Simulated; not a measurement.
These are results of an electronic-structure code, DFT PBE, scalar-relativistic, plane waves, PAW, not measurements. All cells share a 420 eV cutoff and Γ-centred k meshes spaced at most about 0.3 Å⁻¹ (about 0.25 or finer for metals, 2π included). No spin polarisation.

These are static total energies at zero pressure.

Problem. Order these relaxed structures of Mo2H3 by energy, lowest first, with the energy over the lowest of them.
1.

```
H Mo
1.0
     3.46567    0.00000    0.00000
     0.00000    3.46567    0.00000
     0.00000    0.00000    3.46567
H Mo
3 2
Direct
  0.50000 0.00000 0.00000
  0.00000 0.50000 0.00000
  0.00000 0.00000 0.50000
  0.50000 0.50000 0.50000
  0.00000 0.00000 0.00000
```

2.

```
H Mo
1.0
     2.42082    1.39766    1.96806
    -2.42082    1.39766    1.96806
     0.00000   -2.79532    1.96806
H Mo
3 2
Direct
  0.50000 0.24830 0.75170
  0.75170 0.50000 0.24830
  0.24830 0.75170 0.50000
  0.24656 0.24656 0.24656
  0.75344 0.75344 0.75344
```

3.

```
H Mo
1.0
     3.03158    0.00000    0.00000
    -1.51579    2.62542    0.00000
     0.00000    0.00000    5.20546
H Mo
3 2
Direct
  0.50000 0.00000 0.00000
  0.00000 0.50000 0.00000
  0.50000 0.50000 0.00000
  0.00000 0.00000 0.73938
  0.00000 0.00000 0.26062
```

Solution. 2 (0 meV/atom), 1 (217 meV/atom), 3 (510 meV/atom). Forms: cell 2 R32; cell 1 Pm-3m; cell 3 P6/mmm. Counting H atoms around Mo (those within 1.25 times the shortest such distance or 1.15 times the sum of covalent radii; a slash parts the counts of unlike sites): cell 2 has Mo 6; cell 1 has Mo 6/12; cell 3 has Mo 6. All come from invented guesses. The lowest form computed isn't among them: it has the La2O3 (A sesquioxide) type, space group P-3m1 (No. 164), 7.8 Å³/atom and lies 294 meV/atom below the best shown. Even the lowest of the cells shown lies +0.29 eV/atom against the elements.

With hydrogen, zero-point motion can shift such differences by 10 meV/atom or more. Cells relaxed within their symmetry can be saddle points. Some types were kept out of the candidates beforehand, so the set may lack a known form.
